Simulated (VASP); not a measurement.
# ZrSi₂: training a force field on the fly

ZrSi₂, Cmcm (no. 63), 48 atoms in the cell. PBE, machine-learned force field trained on the fly; PAW potentials Zr_sv, Si (PBE set).

## Input

INCAR.step1:
```
SYSTEM = ZrSi2
PREC = Normal ; ENCUT = 270
EDIFF = 1E-5 ; LREAL = Auto
ALGO = Fast ; NELMIN = 4
NELM = 100 ; ISYM = 0
ISMEAR = 1 ; SIGMA = 0.2
LWAVE = .False. ; LCHARG = .False.
IBRION = 0 ; ISIF = 2
TEBEG = 1050 ; POTIM = 2.0
RANDOM_SEED = 785960 0 0 ; MDALGO = 1
ANDERSEN_PROB = 0.1 ; NSW = 80
ML_LMLFF = .True. ; ML_MODE = train
ML_CTIFOR = 1E-6 ; ML_ICRITERIA = 0
ML_NMDINT = 1
```

INCAR.step2:
```
SYSTEM = ZrSi2
PREC = Normal ; ENCUT = 270
EDIFF = 1E-5 ; LREAL = Auto
ALGO = Fast ; NELMIN = 4
NELM = 100 ; ISYM = 0
ISMEAR = 1 ; SIGMA = 0.2
LWAVE = .False. ; LCHARG = .False.
IBRION = 0 ; ISIF = 2
TEBEG = 630 ; POTIM = 2.0
RANDOM_SEED = 49716 0 0 ; MDALGO = 3
LANGEVIN_GAMMA = 10 10 ; NSW = 1500
TEEND = 1312 ; ML_LMLFF = .True.
ML_MODE = train ; ML_CTIFOR = 0.02
```

INCAR.step3:
```
SYSTEM = ZrSi2
PREC = Normal ; ENCUT = 270
EDIFF = 1E-5 ; LREAL = Auto
ALGO = Fast ; NELMIN = 4
NELM = 100 ; ISYM = 0
ISMEAR = 1 ; SIGMA = 0.2
LWAVE = .False. ; LCHARG = .False.
ML_LMLFF = .True. ; ML_MODE = refit
```

INCAR.step4:
```
SYSTEM = ZrSi2
PREC = Normal ; ENCUT = 270
ISYM = 0 ; ISMEAR = 1
SIGMA = 0.2 ; LWAVE = .False.
LCHARG = .False. ; ML_LMLFF = .True.
ML_MODE = run ; NWRITE = 2
IBRION = -1 ; NSW = 0
```

INCAR.step5:
```
SYSTEM = ZrSi2
PREC = Normal ; ENCUT = 270
EDIFF = 1E-5 ; LREAL = Auto
ALGO = Fast ; NELMIN = 4
NELM = 100 ; ISYM = 0
ISMEAR = 1 ; SIGMA = 0.2
LWAVE = .False. ; LCHARG = .False.
```

INCAR.step6:
```
SYSTEM = ZrSi2
PREC = Normal ; ENCUT = 270
ISYM = 0 ; ISMEAR = 1
SIGMA = 0.2 ; LWAVE = .False.
LCHARG = .False. ; ML_LMLFF = .True.
ML_MODE = run ; NWRITE = 0
IBRION = 2 ; NSW = 300
EDIFFG = -2E-4 ; ISIF = 2
```

INCAR.step9, as INCAR.step6 but for:
```
- IBRION = 2
- NSW = 300
- EDIFFG = -2E-4
+ IBRION = 6
+ NFREE = 2
+ POTIM = 0.01
+ NSW = 1
+ PHON_LMC = .True.
+ PHON_NSTRUCT = -1
```

KPOINTS.step1:
```
k-points
0
Monkhorst-Pack
  2 1 2
```

KPOINTS.step4:
```
k-points
0
Gamma
  1 1 1
```

POSCAR.step1:
```
ZrSi2
1.0
    7.4120000000      0.0000000000      0.0000000000
    0.0000000000     14.7350000000      0.0000000000
    0.0000000000      0.0000000000      7.3440000000
Zr Si
16 32
Direct
    0.2571617300      0.3898638000      0.3808389200
    0.2488667500      0.3984336100      0.8696396900
    0.7358371500      0.3971850900      0.3800360200
    0.7408894800      0.3973653600      0.8707307600
   -0.0000602900      0.1037053300      0.1220098200
    0.0062904900      0.1049447100      0.6191635000
    0.4963589900      0.1085932700      0.1237874900
    0.4991849100      0.1073959300      0.6125695200
   -0.0068188000      0.8995421000      0.3727929700
    0.0072760100      0.8962754800      0.8840466400
    0.5103466000      0.8909251600      0.3734433000
    0.5019467900      0.8904533200      0.8794378300
    0.2557499800      0.6082228500      0.1235564900
    0.2450679100      0.5988329800      0.6275662300
    0.7536007500      0.6064225000      0.1278995200
    0.7562065400      0.6066420700      0.6183531600
   -0.0092670400      0.2466417600      0.3804763600
    0.0003331500      0.2504682800      0.8728556400
    0.4966244600      0.2497945800      0.3782244900
    0.4980919500      0.2543593500      0.8806103500
    0.2660454300      0.2472418700      0.1216915800
    0.2432095700      0.2451152100      0.6219868500
    0.7523457900      0.2523092000      0.1231415400
    0.7589522700      0.2456692600      0.6199931700
    0.2547896700      0.0549292100      0.3724942300
    0.2614373800      0.0567994900      0.8787324500
    0.7447964400      0.0599267400      0.3674318400
    0.7549971800      0.0532753300      0.8738101900
    0.0101170600      0.4534619400      0.1243559600
   -0.0056730700      0.4474188400      0.6244014600
    0.5032002700      0.4510705900      0.1195975100
    0.4935040800      0.4481517200      0.6233803900
    0.2557413100      0.7487647200      0.3799337400
    0.2472869100      0.7574281700      0.8733925100
    0.7561556100      0.7516602100      0.3802480700
    0.7462371300      0.7505631700      0.8738402400
    0.0008956000      0.7497582400      0.1214285500
    0.0043079100      0.7491554300      0.6241307800
    0.5013638800      0.7514894600      0.1212071200
    0.4999283200      0.7455083400      0.6340863800
    0.0048399500      0.5442267900      0.3746543000
   -0.0016231600      0.5509290400      0.8816192500
    0.4957628100      0.5524501000      0.3795088600
    0.4958060600      0.5486326600      0.8672083800
    0.2563703800      0.9454826700      0.1278481500
    0.2517156400      0.9437240500      0.6372949600
    0.7398097600      0.9494750900      0.1314517900
    0.7469543600      0.9503875100      0.6238749700
```

Commands (each step's output is kept before the next begins):
```
cat potpaw_PBE.64/Zr_sv/POTCAR potpaw_PBE.64/Si/POTCAR > POTCAR
cp INCAR.step1 INCAR
cp KPOINTS.step1 KPOINTS
cp POSCAR.step1 POSCAR
mpirun -np 8 vasp_std > vasp.out
cp ML_ABN ../ML_AB
cp CONTCAR POSCAR
cp ../ML_AB ML_AB
cp INCAR.step2 INCAR
mpirun -np 8 vasp_std > vasp.out
cp ML_ABN ../ML_AB
cp CONTCAR POSCAR
cp ../ML_AB ML_AB
cp INCAR.step3 INCAR
mpirun -np 8 vasp_std > vasp.out
cp ML_FFN ../ML_FF
cp ../ML_FF ML_FF
rm ML_AB
cp INCAR.step4 INCAR
cp KPOINTS.step4 KPOINTS
mpirun -np 8 vasp_gam > vasp.out
cp INCAR.step5 INCAR
cp KPOINTS.step1 KPOINTS
mpirun -np 8 vasp_std > vasp.out
cp INCAR.step6 INCAR
cp KPOINTS.step4 KPOINTS
mpirun -np 8 vasp_gam > vasp.out
cp CONTCAR ../POSCAR.min
cp CONTCAR POSCAR
cp INCAR.step5 INCAR
cp KPOINTS.step1 KPOINTS
mpirun -np 8 vasp_std > vasp.out
cp INCAR.step4 INCAR
cp KPOINTS.step4 KPOINTS
mpirun -np 8 vasp_gam > vasp.out
cp INCAR.step9 INCAR
mpirun -np 8 vasp_gam > vasp.out
cp DYNMATFULL ../DYNMATFULL
```

## Result

- Force error of the fit (eV/Å): 0.040
- Energy error of the fit (eV/atom): 0.0005
- DFT steps: 173

The training runs are MD at 630 to 1312 K, 3.2 ps in all.

Between the last frame of the training run and the structure relaxed on the force field, the force field gives 7.883 eV and DFT 7.886 eV.

ML_LOGFILE.step1:
```
# STATUS This line describes the overall status of each step.
# STATUS
# STATUS nstep ..... MD time step or input structure counter
# STATUS state ..... One-word description of step action
# STATUS             - "accurate"  (1) : Errors are low, force field is used
# STATUS             - "threshold" (2) : Errors exceeded threshold, structure is sampled from ab initio
# STATUS             - "learning"  (3) : Stored configurations are used for training force field
# STATUS             - "critical"  (4) : Errors are high, ab initio sampling and learning is enforced
# STATUS             - "predict"   (5) : Force field is used in prediction mode only, no error checking
# STATUS             - "predfast"  (6) : Prediction mode only, no error checking, no error estimates
# STATUS             - "interval"  (7) : Errors exceeded threshold, but too close to last sampling (ML_NMDINT)
# STATUS is ........ Integer representation of above one-word description (integer in parenthesis)
# STATUS doabin .... Perform ab initio calculation (T/F)
# STATUS iff ....... Force field available (T/F, False after startup hints to possible convergence problems)
[... 34 lines left out ...]
BEEF                   77   4.41849575E-06   2.17223186E-02   9.69073389E-03   1.00000000E-06   2.02966133E-01   1.45546731E-01
BEEF                   78   4.39760376E-06   2.06222620E-02   9.46724017E-03   1.00000000E-06   1.99623864E-01   1.43710394E-01
BEEF                   79   4.38236459E-06   2.08493107E-02   9.38467609E-03   1.00000000E-06   1.98071877E-01   1.43385065E-01
BEEF                   80   4.37415399E-06   2.06906787E-02   9.18674370E-03   1.00000000E-06   1.99491054E-01   1.43427217E-01
ERR                    77   2.28991820E-04   3.67083469E-02   4.48575336E-01
ERR                    78   2.68918255E-04   3.66353799E-02   4.55772241E-01
ERR                    79   2.19740206E-04   3.69189290E-02   4.50249096E-01
ERR                    80   2.41397147E-04   3.69288001E-02   4.56891889E-01
```

ML_LOGFILE.step2:
```
# STATUS This line describes the overall status of each step.
# STATUS
# STATUS nstep ..... MD time step or input structure counter
# STATUS state ..... One-word description of step action
# STATUS             - "accurate"  (1) : Errors are low, force field is used
# STATUS             - "threshold" (2) : Errors exceeded threshold, structure is sampled from ab initio
# STATUS             - "learning"  (3) : Stored configurations are used for training force field
# STATUS             - "critical"  (4) : Errors are high, ab initio sampling and learning is enforced
# STATUS             - "predict"   (5) : Force field is used in prediction mode only, no error checking
# STATUS             - "predfast"  (6) : Prediction mode only, no error checking, no error estimates
# STATUS             - "interval"  (7) : Errors exceeded threshold, but too close to last sampling (ML_NMDINT)
# STATUS is ........ Integer representation of above one-word description (integer in parenthesis)
# STATUS doabin .... Perform ab initio calculation (T/F)
# STATUS iff ....... Force field available (T/F, False after startup hints to possible convergence problems)
[... 34 lines left out ...]
BEEF                 1497   4.11723105E-06   2.36437402E-02   1.03424142E-02   3.03066649E-02   3.34599503E-01   2.49198234E-01
BEEF                 1498   4.15690667E-06   2.44981871E-02   1.03716873E-02   3.03066649E-02   3.28136297E-01   2.45416690E-01
BEEF                 1499   4.15785381E-06   2.47263826E-02   1.03291871E-02   3.03066649E-02   3.21643864E-01   2.41172643E-01
BEEF                 1500   4.13736104E-06   2.44171439E-02   1.01670372E-02   3.01578550E-02   3.10716857E-01   2.32079143E-01
ERR                  1320   5.19545737E-04   4.31724082E-02   6.72232884E-01
ERR                  1326   5.18993501E-04   4.33336530E-02   6.79890454E-01
ERR                  1387   5.50663594E-04   4.37376935E-02   6.88865229E-01
ERR                  1500   5.54551639E-04   4.40985514E-02   7.02433900E-01
```

ML_LOGFILE.step3:
```
# STATUS This line describes the overall status of each step.
# STATUS
# STATUS nstep ..... MD time step or input structure counter
# STATUS state ..... One-word description of step action
# STATUS             - "accurate"  (1) : Errors are low, force field is used
# STATUS             - "threshold" (2) : Errors exceeded threshold, structure is sampled from ab initio
# STATUS             - "learning"  (3) : Stored configurations are used for training force field
# STATUS             - "critical"  (4) : Errors are high, ab initio sampling and learning is enforced
# STATUS             - "predict"   (5) : Force field is used in prediction mode only, no error checking
# STATUS             - "predfast"  (6) : Prediction mode only, no error checking, no error estimates
# STATUS             - "interval"  (7) : Errors exceeded threshold, but too close to last sampling (ML_NMDINT)
# STATUS is ........ Integer representation of above one-word description (integer in parenthesis)
# STATUS doabin .... Perform ab initio calculation (T/F)
# STATUS iff ....... Force field available (T/F, False after startup hints to possible convergence problems)
[... 19 lines left out ...]
# BEEF bee_max_stress ... Bayesian error estimate of stresses (max) (kB)
# BEEF bee_ave_stress ... Bayesian error estimate of stresses (average) (kB)
# BEEF              nstep       bee_energy    bee_max_force    bee_ave_force        threshold   bee_max_stress   bee_ave_stress
# BEEF                  2                3                4                5                6                7                8
# SPRSC This line shows the results of sparsification regarding the number
# SPRSC of reference structures and local reference configurations.
# SPRSC
STATUS                  0  learning  3      T      F         0         0
STATUS                  1  accurate  1      F      T         1         1
SPRSC                   0       172       172 Zr       330       330 Si      1066      1066
ERR                     0   5.06376451E-04   3.95547229E-02   5.69019015E-01
```

VASP 6.6.1 took 3822 s on 8 cores (Intel Xeon Platinum 8259CL @ 2.50GHz (Skylake/Cascade Lake)), a shared host.
